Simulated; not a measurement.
# RuN: one candidate of a structure search, part 3 of 3

Where does this trial cell of RuN go when cell and atoms are let free?

DFT PBE, scalar-relativistic, plane waves, PAW.

**4. Relaxation on the finer mesh**

The end of the coarse run is made exact in the group found at a tolerance of 0.06 Å and reduced to its primitive cell.

File input.yaml:

```yaml
crystal:
  lattice:
    - [0.0, 2.1572276346, 2.1572276346]
    - [2.1572276346, 0.0, 2.1572276346]
    - [2.1572276346, 2.1572276346, 0.0]
  atoms:
    - { symbol: Ru, position: [0.0, 0.0, 0.0], spin: 0.75 }
    - { symbol: "N", position: [0.5, 0.5, 0.5], spin: 0.16 }
basis:
  ecutwfc: 420
kpoints:
  mp_grid: { grid: [22, 22, 22] }
hamiltonian:
  xc: pbe
scf:
  occupations: { method: gaussian, width: 0.1 }
output:
  forces: true
  stress: true
  eigenvalues: true
  populations: true
magnetization:
  spin_polarized: true
relax:
  adjacent_minimum: "off"
  f_tol: 0.01
  max_steps: 80
  cell: { stress_tol: 0.05 }
```

Launch:

```bash
$ dft run input.yaml --threads 1 --pin off --max-ram 2560MiB --backend cpu --events-out ev --progress --plain --runs-dir out
```

Log:

```text
Warning: RAYON_NUM_THREADS=1 ignored (pool sized by the plan → 1); use --threads N
Engine: dft, x86_64-unknown-linux-gnu
Pseudopotentials: kind: paw
Pseudopotential: Ru, paw, valence charge 16, recommended cutoff 420 eV (normal), Ru.paw
Pseudopotential: N, paw, valence charge 5, recommended cutoff 420 eV (normal), N.paw
Functional definition: PBE
  parameter kappa = 0.804
  parameter beta = 0.06672455060314922
  exchange = pbe_x(kappa = kappa, mu = beta*pi^2/3)
  correlation = pbe_c(beta = beta)
Crystal: 2 atoms, lattice volume = 20.078 Å³
Basis set: ecut = 420 eV, 387 PW (Γ), exchange–correlation on 48×48×48 points (8 copies of the dense FFT grid, shifted against one another)
Bands: 15, of which v1, the nominal top of the filled ones, is band 11 counted from 1 (10 counted from 0)
Symmetry: 48 space group operations
Space group: Fm-3m (ITA 225), of the structure as read, at distance tolerance 2.7e-5 Å
Magnetic group: BNS 225.116 (UNI 1618), of the structure as read, at distance tolerance 2.7e-5 Å
k-points: 328 of 10648
Non-local potential: Ru, projectors of the file, l = 0: 3, l = 1: 2, l = 2: 2, l = 3: 1
Non-local potential: N, projectors of the file, l = 0: 2, l = 1: 2, l = 2: 1
PAW form: soft (Blöchl's): semilocal exchange-correlation on the pseudo side does not see the compensation charge
PAW one-centre angular grid: Ru, 590 points (default); XC on 64 Gauss nodes
PAW one-centre angular grid: N, 110 points (default); XC on 64 Gauss nodes
Initial density: superposition of atomic densities (chi_scale 0.1, normalization cell, long waves kept (reshape's long-wave potential 0.00 eV rms))
Starting moments: Σ|m| = 0.91 μB on 2 of 2 sites
Initial wavefunctions: pseudopotential atomic-orbital guess
Functional: x = pbe(κ = 0.804, μ = 0.2195149727645171), c = pbe(β = 0.06672455060314922)
iter 1 solved again at ethr=1.46e-3 eV; its pass at ethr=3.10e-3 eV (dr2=3.07e-1 eV) is discarded
SCF iter   1: F=—  HF=-6258.836991 eV  |F-HF|=—  |Δ(HF+E_count)|=         —  Δρ=4.20e-2 (↑4.20e-2 ↓2.67e-2)  dr2=3.07e-1  dr2_m=2.29e-2  M=0.690 μB ∫|m|=0.690 μB  β_m=0.30  ethr=1.46e-3  ⟨swp⟩=1.0  Hψ=60268  notcnv=0
Mixer restart at iter 1: flushing history
preconditioner: auto → none  [metal: Δε(μ)=0.002 eV  Ē_g=11.488 eV  σ=0.100 eV  W_gap=0.01  n_scr=8 (ndim 8)  ℏωp=29.9 eV  f_vac=0.000  D(μ)=3.47/eV (n_scr^D=58)  sad-step TF]
SCF iter   2: F=—  HF=-6259.550980 eV  |F-HF|=—  |Δ(HF+E_count)|=   7.14e-1  Δρ=3.29e-2 (↑3.29e-2 ↓2.19e-2)  dr2=2.46e-1  dr2_m=1.30e-2  M=0.685 μB ∫|m|=0.685 μB  β_m=0.64  ethr=1.46e-3  ⟨swp⟩=2.0  Hψ=11372  notcnv=0
SCF iter   3: F=—  HF=-6260.776415 eV  |F-HF|=—  |Δ(HF+E_count)|=         —  Δρ=1.33e-2 (↑1.33e-2 ↓1.26e-2)  dr2=5.07e-2  dr2_m=2.53e-3  M=0.618 μB ∫|m|=0.618 μB  β_m=0.65  ethr=1.17e-3  ⟨swp⟩=2.9  Hψ=19746  notcnv=0
Mixer restart at iter 3: flushing history
SCF iter   4: F=—  HF=-6260.811372 eV  |F-HF|=—  |Δ(HF+E_count)|=   3.50e-2  Δρ=1.01e-2 (↑1.01e-2 ↓8.97e-3)  dr2=8.44e-2  dr2_m=2.66e-4  M=0.625 μB ∫|m|=0.626 μB  β_m=0.51  ethr=2.42e-4  ⟨swp⟩=2.8  Hψ=24649  notcnv=0  defer=22
SCF iter   5: F=—  HF=-6260.827955 eV  |F-HF|=—  |Δ(HF+E_count)|=   1.66e-2  Δρ=4.99e-3 (↑4.99e-3 ↓3.20e-3)  dr2=4.81e-3  dr2_m=2.57e-4  M=0.633 μB ∫|m|=0.635 μB  β_m=0.75  ethr=2.42e-4  ⟨swp⟩=2.3  Hψ=16732  notcnv=0  defer=1
SCF iter   6: F=—  HF=-6260.856216 eV  |F-HF|=—  |Δ(HF+E_count)|=   2.83e-2  Δρ=1.69e-3 (↑1.60e-3 ↓1.69e-3)  dr2=9.50e-5  dr2_m=4.75e-4  M=0.673 μB ∫|m|=0.675 μB  β_m=0.88  ethr=2.29e-5  ⟨swp⟩=2.0  Hψ=19564  notcnv=0  defer=3
SCF iter   7: F=—  HF=-6260.856409 eV  |F-HF|=—  |Δ(HF+E_count)|=   1.93e-4  Δρ=5.17e-4 (↑4.03e-4 ↓5.17e-4)  dr2=9.52e-5  dr2_m=6.85e-6  M=0.718 μB ∫|m|=0.720 μB  β_m=0.79  ethr=4.52e-7  ⟨swp⟩=2.0  Hψ=17848  notcnv=0  defer=15
SCF iter   8: F=—  HF=-6260.856365 eV  |F-HF|=—  |Δ(HF+E_count)|=   4.40e-5  Δρ=1.82e-4 (↑1.82e-4 ↓9.32e-5)  dr2=7.08e-6  dr2_m=1.69e-6  M=0.723 μB ∫|m|=0.725 μB  β_m=0.74  ethr=4.52e-7  ⟨swp⟩=2.0  Hψ=15857  notcnv=0
SCF iter   9: F=—  HF=-6260.856382 eV  |F-HF|=—  |Δ(HF+E_count)|=   1.72e-5  Δρ=1.02e-4 (↑1.02e-4 ↓4.81e-5)  dr2=8.59e-7  dr2_m=9.82e-7  M=0.726 μB ∫|m|=0.728 μB  β_m=0.87  ethr=3.37e-8  ⟨swp⟩=2.4  Hψ=15787  notcnv=0
SCF iter  10: F=—  HF=-6260.856385 eV  |F-HF|=—  |Δ(HF+E_count)|=   2.30e-6  Δρ=1.19e-5 (↑6.15e-6 ↓1.19e-5)  dr2=6.78e-8  dr2_m=4.29e-9  M=0.729 μB ∫|m|=0.731 μB  β_m=0.93  ethr=4.09e-9  ⟨swp⟩=2.0  Hψ=16850  notcnv=0  defer=1
SCF iter  11: F=—  HF=-6260.856385 eV  |F-HF|=—  |Δ(HF+E_count)|=   1.87e-8  Δρ=1.34e-6 (↑1.34e-6 ↓1.24e-6)  dr2=7.39e-10  dr2_m=1.54e-10  M=0.729 μB ∫|m|=0.731 μB  β_m=0.95  ethr=3.23e-10  ⟨swp⟩=2.2  Hψ=14528  notcnv=0  defer=1
SCF iter  12: F=-6260.856385 eV  HF=-6260.856385 eV  |F-HF|=6.82e-11  |Δ(HF+E_count)|=  7.28e-12  Δρ=3.71e-7 (↑3.51e-7 ↓3.71e-7)  dr2=7.81e-11  dr2_m=9.63e-12  M=0.729 μB ∫|m|=0.731 μB  ethr=3.52e-12  ⟨swp⟩=1.2  Hψ=29416  notcnv=0
SCF 1 converged in 12 iterations: F = -6260.856385 eV  dr2 = 7.81e-11
relax step   1: F+E_penalty+E_count = -6260.85638471 eV  Δ(F+E_penalty+E_count) = +0.000e0 eV  max|allowed force component| = 7.231e-30 eV/Å  Δτ_max = 0.0000 Å  P = -1.037 GPa  Ω = 20.078 Å³  (12 SCF iters, dr2 threshold 1.00e-7 eV, accepted)
Crystal: 2 atoms, lattice volume = 20.008 Å³
Initial density: handed on by an earlier stage of this run
Starting moments: Σ|m| = 0.91 μB on 2 of 2 sites; this step starts from the density that it was given
Initial wavefunctions: those handed on with the density
iter 1 solved again at ethr=4.19e-7 eV; its pass at ethr=3.10e-3 eV (dr2=8.79e-5 eV) is discarded
SCF iter   1: F=—  HF=-6260.856724 eV  |F-HF|=—  |Δ(HF+E_count)|=         —  Δρ=5.95e-4 (↑5.95e-4 ↓4.39e-4)  dr2=8.66e-5  dr2_m=3.27e-5  M=0.720 μB ∫|m|=0.722 μB  β_m=0.65  ethr=4.19e-7  ⟨swp⟩=2.0  Hψ=51583  notcnv=0
preconditioner: auto → none  [metal: Δε(μ)=0.001 eV  Ē_g=11.405 eV  σ=0.100 eV  W_gap=0.01  n_scr=0 (ndim 8)  ℏωp=29.9 eV  f_vac=0.000  D(μ)=3.80/eV (n_scr^D=64)]
SCF iter   2: F=—  HF=-6260.856817 eV  |F-HF|=—  |Δ(HF+E_count)|=   9.36e-5  Δρ=4.43e-4 (↑2.63e-4 ↓4.43e-4)  dr2=4.28e-5  dr2_m=1.39e-5  M=0.718 μB ∫|m|=0.720 μB  β_m=0.41  ethr=4.12e-7  ⟨swp⟩=2.0  Hψ=14315  notcnv=0
SCF iter   3: F=—  HF=-6260.856815 eV  |F-HF|=—  |Δ(HF+E_count)|=   2.09e-6  Δρ=2.80e-4 (↑2.53e-4 ↓2.80e-4)  dr2=3.92e-7  dr2_m=1.28e-5  M=0.717 μB ∫|m|=0.719 μB  β_m=0.40  ethr=2.04e-7  ⟨swp⟩=2.2  Hψ=13742  notcnv=0
SCF iter   4: F=—  HF=-6260.856840 eV  |F-HF|=—  |Δ(HF+E_count)|=   2.47e-5  Δρ=1.84e-4 (↑1.49e-4 ↓1.84e-4)  dr2=7.49e-7  dr2_m=4.99e-6  M=0.713 μB ∫|m|=0.716 μB  β_m=0.54  ethr=1.86e-9  ⟨swp⟩=2.0  Hψ=16930  notcnv=0
SCF iter   5: F=—  HF=-6260.856844 eV  |F-HF|=—  |Δ(HF+E_count)|=   4.42e-6  Δρ=6.86e-5 (↑6.86e-5 ↓3.84e-5)  dr2=2.21e-7  dr2_m=4.72e-7  M=0.709 μB ∫|m|=0.711 μB  β_m=0.68  ethr=1.86e-9  ⟨swp⟩=2.5  Hψ=17906  notcnv=0
SCF iter   6: F=—  HF=-6260.856844 eV  |F-HF|=—  |Δ(HF+E_count)|=   1.81e-7  Δρ=2.28e-5 (↑1.22e-5 ↓2.28e-5)  dr2=2.09e-7  dr2_m=1.24e-8  M=0.706 μB ∫|m|=0.708 μB  β_m=0.82  ethr=1.05e-9  ⟨swp⟩=2.0  Hψ=16945  notcnv=0
SCF iter   7: F=—  HF=-6260.856845 eV  |F-HF|=—  |Δ(HF+E_count)|=   7.73e-7  Δρ=7.59e-6 (↑5.48e-6 ↓7.59e-6)  dr2=3.58e-8  dr2_m=1.30e-9  M=0.707 μB ∫|m|=0.709 μB  β_m=0.91  ethr=9.93e-10  ⟨swp⟩=2.0  Hψ=14182  notcnv=0
SCF iter   8: F=-6260.856845 eV  HF=-6260.856845 eV  |F-HF|=6.54e-8  |Δ(HF+E_count)|=   1.57e-7  Δρ=9.89e-6 (↑7.03e-6 ↓9.89e-6)  dr2=7.29e-8  dr2_m=4.61e-10  M=0.707 μB ∫|m|=0.709 μB  ethr=1.70e-10  ⟨swp⟩=2.0  Hψ=31972  notcnv=0
SCF 2 converged in 8 iterations: F = -6260.856845 eV  dr2 = 7.29e-8
relax step   2: F+E_penalty+E_count = -6260.85684507 eV  Δ(F+E_penalty+E_count) = -4.604e-4 eV  max|allowed force component| = 5.916e-30 eV/Å  Δτ_max = 0.0000 Å  P = -0.056 GPa  Ω = 20.008 Å³  energy of the carried Pulay correction = +2.213e-4 eV  (8 SCF iters, dr2 threshold 2.00e-7 eV, accepted)
Crystal: 2 atoms, lattice volume = 20.004 Å³
iter 1 solved again at ethr=1.73e-9 eV; its pass at ethr=3.10e-3 eV (dr2=3.64e-7 eV) is discarded
SCF iter   1: F=—  HF=-6260.856858 eV  |F-HF|=—  |Δ(HF+E_count)|=         —  Δρ=3.46e-5 (↑3.46e-5 ↓2.53e-5)  dr2=3.60e-7  dr2_m=9.76e-8  M=0.706 μB ∫|m|=0.708 μB  β_m=0.65  ethr=1.73e-9  ⟨swp⟩=2.0  Hψ=51275  notcnv=0
preconditioner: auto → none  [metal: Δε(μ)=0.001 eV  Ē_g=11.407 eV  σ=0.100 eV  W_gap=0.01  n_scr=0 (ndim 8)  ℏωp=29.9 eV  f_vac=0.000  D(μ)=3.81/eV (n_scr^D=64)]
SCF iter   2: F=—  HF=-6260.856858 eV  |F-HF|=—  |Δ(HF+E_count)|=   2.74e-7  Δρ=2.44e-5 (↑1.50e-5 ↓2.44e-5)  dr2=1.57e-7  dr2_m=3.60e-8  M=0.706 μB ∫|m|=0.708 μB  β_m=0.39  ethr=1.72e-9  ⟨swp⟩=2.0  Hψ=14375  notcnv=0
SCF iter   3: F=—  HF=-6260.856858 eV  |F-HF|=—  |Δ(HF+E_count)|=   2.84e-8  Δρ=1.50e-5 (↑1.34e-5 ↓1.50e-5)  dr2=1.70e-9  dr2_m=3.60e-8  M=0.706 μB ∫|m|=0.708 μB  β_m=0.70  ethr=7.49e-10  ⟨swp⟩=2.2  Hψ=13804  notcnv=0
SCF iter   4: F=—  HF=-6260.856858 eV  |F-HF|=—  |Δ(HF+E_count)|=   7.07e-8  Δρ=5.87e-6 (↑4.05e-6 ↓5.87e-6)  dr2=4.21e-9  dr2_m=3.81e-9  M=0.706 μB ∫|m|=0.708 μB  β_m=0.85  ethr=8.08e-12  ⟨swp⟩=2.1  Hψ=16995  notcnv=0
SCF iter   5: F=-6260.856858 eV  HF=-6260.856858 eV  |F-HF|=4.99e-9  |Δ(HF+E_count)|=   7.29e-9  Δρ=2.55e-6 (↑2.47e-6 ↓2.55e-6)  dr2=5.88e-9  dr2_m=2.04e-11  M=0.706 μB ∫|m|=0.708 μB  ethr=8.08e-12  ⟨swp⟩=2.0  Hψ=36443  notcnv=0
SCF 3 converged in 5 iterations: F = -6260.856858 eV  dr2 = 5.88e-9
relax step   3: F+E_penalty+E_count = -6260.85685831 eV  Δ(F+E_penalty+E_count) = -1.324e-5 eV  max|allowed force component| = 3.386e-30 eV/Å  Δτ_max = 0.0000 Å  P = +0.002 GPa  Ω = 20.004 Å³  energy of the carried Pulay correction = +2.339e-4 eV  (5 SCF iters, dr2 threshold 7.76e-9 eV, accepted)
Initial wavefunctions: pseudopotential atomic-orbital guess (no wavefunctions were taken with the density)
iter 1 solved again at ethr=5.76e-9 eV; its pass at ethr=3.10e-3 eV (dr2=1.21e-6 eV) is discarded
SCF iter   1: F=—  HF=-6260.856618 eV  |F-HF|=—  |Δ(HF+E_count)|=         —  Δρ=2.00e-5 (↑1.80e-5 ↓2.00e-5)  dr2=1.60e-7  dr2_m=9.97e-9  M=0.705 μB ∫|m|=0.708 μB  β_m=0.65  ethr=5.76e-9  ⟨swp⟩=3.2  Hψ=76858  notcnv=0
SCF iter   2: F=—  HF=-6260.856618 eV  |F-HF|=—  |Δ(HF+E_count)|=   1.35e-7  Δρ=1.53e-5 (↑1.53e-5 ↓1.30e-5)  dr2=1.54e-7  dr2_m=1.60e-9  M=0.705 μB ∫|m|=0.708 μB  β_m=0.34  ethr=7.62e-10  ⟨swp⟩=2.0  Hψ=14279  notcnv=0
SCF iter   3: F=—  HF=-6260.856618 eV  |F-HF|=—  |Δ(HF+E_count)|=   3.73e-8  Δρ=6.34e-6 (↑6.34e-6 ↓5.20e-6)  dr2=6.08e-9  dr2_m=1.57e-9  M=0.706 μB ∫|m|=0.708 μB  β_m=0.67  ethr=7.32e-10  ⟨swp⟩=2.3  Hψ=13468  notcnv=0
SCF iter   4: F=—  HF=-6260.856618 eV  |F-HF|=—  |Δ(HF+E_count)|=   7.44e-8  Δρ=2.57e-6 (↑2.30e-6 ↓2.57e-6)  dr2=5.41e-9  dr2_m=2.65e-11  M=0.706 μB ∫|m|=0.708 μB  β_m=0.67  ethr=2.90e-11  ⟨swp⟩=2.0  Hψ=14216  notcnv=0
SCF iter   5: F=—  HF=-6260.856618 eV  |F-HF|=—  |Δ(HF+E_count)|=   9.54e-9  Δρ=1.37e-6 (↑8.12e-7 ↓1.37e-6)  dr2=9.10e-10  dr2_m=4.30e-11  M=0.706 μB ∫|m|=0.708 μB  β_m=0.84  ethr=2.58e-11  ⟨swp⟩=2.0  Hψ=13753  notcnv=0
SCF iter   6: F=—  HF=-6260.856618 eV  |F-HF|=—  |Δ(HF+E_count)|=   3.81e-9  Δρ=1.06e-6 (↑8.88e-7 ↓1.06e-6)  dr2=5.54e-11  dr2_m=1.63e-10  M=0.706 μB ∫|m|=0.708 μB  β_m=0.92  ethr=4.33e-12  ⟨swp⟩=2.0  Hψ=15246  notcnv=0
SCF iter   7: F=—  HF=-6260.856618 eV  |F-HF|=—  |Δ(HF+E_count)|=  5.46e-12  Δρ=5.44e-7 (↑5.44e-7 ↓5.16e-7)  dr2=8.33e-11  dr2_m=3.11e-11  M=0.706 μB ∫|m|=0.708 μB  β_m=0.96  ethr=1.00e-12  ⟨swp⟩=1.7  Hψ=11471  notcnv=0
SCF iter   8: F=—  HF=-6260.856618 eV  |F-HF|=—  |Δ(HF+E_count)|=  1.23e-10  Δρ=2.07e-7 (↑2.07e-7 ↓1.42e-7)  dr2=1.88e-12  dr2_m=5.38e-12  M=0.706 μB ∫|m|=0.708 μB  β_m=0.98  ethr=1.00e-12  ⟨swp⟩=2.0  Hψ=14050  notcnv=0
SCF iter   9: F=-6260.856618 eV  HF=-6260.856618 eV  |F-HF|=2.73e-12  |Δ(HF+E_count)|=  6.37e-12  Δρ=2.71e-8 (↑1.04e-8 ↓2.71e-8)  dr2=2.66e-13  dr2_m=2.38e-14  M=0.706 μB ∫|m|=0.708 μB  ethr=1.00e-12  ⟨swp⟩=3.7  Hψ=37813  notcnv=0
SCF 4 converged in 9 iterations: F = -6260.856618 eV  dr2 = 2.66e-13
relax step   4: F+E_penalty+E_count = -6260.85661820 eV  Δ(F+E_penalty+E_count) = +2.401e-4 eV  max|allowed force component| = 7.330e-30 eV/Å  Δτ_max = 0.0000 Å  P = -0.011 GPa  Ω = 20.004 Å³  stress off target by 1.11e-2 GPa  SCF on the basis re-selected at this cell (its energy is not comparable with the rows above)  (9 SCF iters)
basis re-selected at this cell: Δ(F+E_penalty+E_count) = +2.401e-4 eV, ΔP = -0.013 GPa vs the last step (what re-selecting the basis moved, of the pressure what is left beyond the Pulay correction that the steps carried, after the strain that the cell walked since its last selection, with what the two solves' SCF thresholds leave and, on support functions, any second-order correction that the steps lacked; it is no measure of the basis error at this ecutwfc). This SCF's stress stands 1.11e-2 GPa from its target on what of the cell is left free (relax.cell.stress_tol is 5.00e-2 GPa) and its largest allowed force component is 7.33e-30 eV/Å (relax.f_tol is 1.00e-2 eV/Å): within both
SCF converged after 9 iterations
Magnetization: 0.7056 μB (10.8528 up, 10.1472 down)
Absolute magnetization: 0.7074 μB (∫|ρ↑−ρ↓|, with the PAW one-centre terms)
Spin contamination: 0.0031 ħ² per cell (⟨S²⟩ above its minimum at these occupations)
Per-site moments (μB) at R_I (Å): [(0.4917248705393752, 0.8887635265838575), (0.09819180632053598, 0.8887635265838575)]
Free energy (F): -6260.856618 eV
Harris-Foulkes:  -6260.856618 eV  (|F-HF|=2.73e-12)
Internal energy: -6260.837554 eV  (E = F + TS)
E sigma→0 (E₀):  -6260.847086 eV
Entropy (-TS):   -0.019064 eV (-9.532 meV/atom)
Fermi energy:    20.041210 eV
--- Per-component energies (eV) ---
  E_band       = -60.182792
  E_kinetic    = 643.771175
  E_local      = -1489.393008  (includes V_loc(G=0)·N_el)
  E_nonlocal   = 392.336838
  E_hartree    = 474.156479
  E_xc         = -249.042932
  E_vxc        = -313.574962  (∫ρ·V_xc dr)
  E_paw        = -3588.752444  (= ΣΔE_a)
  E_vpaw       = -241.635665  (= ΣTr[D̂ρ^β])
  E_aug_tail   = -0.000111  (compensation charges beyond the density's cutoff)
  E_ewald      = -2443.913552
  E_smearing   = -0.019064  (= −TS)
  E_closure    = 0.000000  (closes the sum)
  Σ components = -6260.856618   (vs F -6260.856618, Δ=0.00e0)
--- Forces (eV/Å), atoms counted from 1 ---
  atom   1  Ru    -0.00000000     0.00000000     0.00000000
  atom   2  N      0.00000000    -0.00000000     0.00000000
  max |Σ_I F_I| component: 1.43e-29 eV/Å
--- Stress (GPa, compression-positive) ---
       -0.011139      -0.000000      -0.000000
       -0.000000      -0.011139      -0.000000
       -0.000000      -0.000000      -0.011139
  P = ⅓ Tr σ = -0.0111 GPa (-0.111 kbar)
--- Band table (eV; the first three rows and the last of 656) ---
  k-point 0 ↑: bands = ["-53.4177", "-23.3074", "-23.3074", "-23.3074", "2.5973", "16.8107", "16.8107", "16.8107", "17.5325", "17.5325", "17.5325", "17.9594", "17.9594", "24.0876", "32.4724"]
  k-point 1 ↑: bands = ["-53.4169", "-23.3145", "-23.3082", "-23.3082", "2.6349", "16.5394", "16.7060", "16.7060", "17.1529", "17.1529", "17.6886", "18.5177", "18.5177", "24.2142", "32.5428"]
  k-point 2 ↑: bands = ["-53.4147", "-23.3351", "-23.3104", "-23.3104", "2.7463", "15.9836", "16.1948", "16.1948", "17.1136", "17.1136", "17.9304", "19.2889", "19.2889", "24.5638", "32.7249"]
  k-point 327 ↓: bands = ["-52.9318", "-23.0758", "-23.0497", "-22.9755", "4.4214", "13.7608", "14.0091", "14.0856", "19.0957", "19.5959", "20.4212", "21.1836", "22.3012", "31.3081", "31.7714"]
--- Relaxed structure (3 steps of the walk, 3 accepted, 1 SCFs on fresh bases) ---
  F+E_penalty+E_count = -6260.85661820 eV   max|allowed force component| = 7.330e-30 eV/Å   (the final SCF, on the basis selected at the relaxed cell)
  cell:  # Å, volume = 20.0040 Å³
    - [-2.149610076377827e-34, 2.1545782462638967, 2.1545782462638967]
    - [2.1545782462638967, -3.8215290246716924e-35, 2.1545782462638967]
    - [2.1545782462638967, 2.1545782462638967, 1.799303249116255e-34]
  atoms:
    - { symbol: Ru, position: [5.376442774129492e-37, -3.632731604158465e-37, -7.120153944102633e-37] }
    - { symbol: N, position: [0.5, 0.5, 0.5] }
--- Löwdin populations: 2 sites ---
  site symbol       q [e]    m [muB]
     0     Ru     15.2808     0.5874
     1      N      5.6592     0.1191
  spilling = 0.002856 (of n_electrons = 21.000000)
```

Run time: 33 s. Hardware: 1 thread of Intel Xeon 6975P-C (Granite Rapids), shared host; peak memory 0.49 GiB.

Step by step:

```
step  E - E(step 1) (eV/cell)  largest force component (eV/Å)  pressure (GPa)  volume (Å³)
   1                   0.0000                          0.0000           -1.04        20.08
   2                  -0.0005                          0.0000           -0.06        20.01
   3                  -0.0005                          0.0000            0.00        20.00
   4                  -0.0002                          0.0000           -0.01        20.00
```

Step 1 is the start. Step 4 repeats the geometry before it on a plane-wave basis chosen anew for that cell, so its energy need not be comparable with the rows above.

Lengths and angles in the start's conventional setting:

|  | before | after | change |
| --- | --- | --- | --- |
| a (Å) | 4.314 | 4.309 | -0.1 % |
| b (Å) | 4.314 | 4.309 | -0.1 % |
| c (Å) | 4.314 | 4.309 | -0.1 % |
| volume (Å³/atom) | 10.04 | 10.00 | -0.4 % |
| shortest distance (Å) | 2.157 | 2.155 | -0.1 % |
| space group (0.01 Å) | Fm-3m | Fm-3m | same |

Forces and stress were held to the start's 48 operations: a distortion of lower symmetry was not tested.

By site:

```csv
atom,moment in the atom's sphere (μB),Löwdin electrons
Ru1,0.49,15.28
N2,0.10,5.66
```

**5. Outcome**

What follows sums up all 3 parts. Changes of volume or cell count from the first structure of part 1.

```
                                                              quantity                                                                      value
                                symmetry at the end (tolerance 0.05 Å)                                                space group Fm-3m (No. 225)
                                                     conventional cell  a = 4.309 Å, b = 4.309 Å, c = 4.309 Å, α = 90.00°, β = 90.00°, γ = 90.00°
                                                                volume                                                              10.00 Å³/atom
energy over the elements (uncorrected; H, N, O, F and Cl as molecules)                                                              +0.93 eV/atom
                                                       gap on the mesh                                                               none (metal)
                                                          total moment                                                               0.71 μB/cell
```

What this shows: The space group Fm-3m (No. 225) is kept, and the volume per atom grows by 4.5 % from the first guess. The formation energy is positive, so the separate elements lie lower. No finished test with a distortion of lower symmetry is shown, so the end may be a saddle point. Other magnetic orders were not searched.
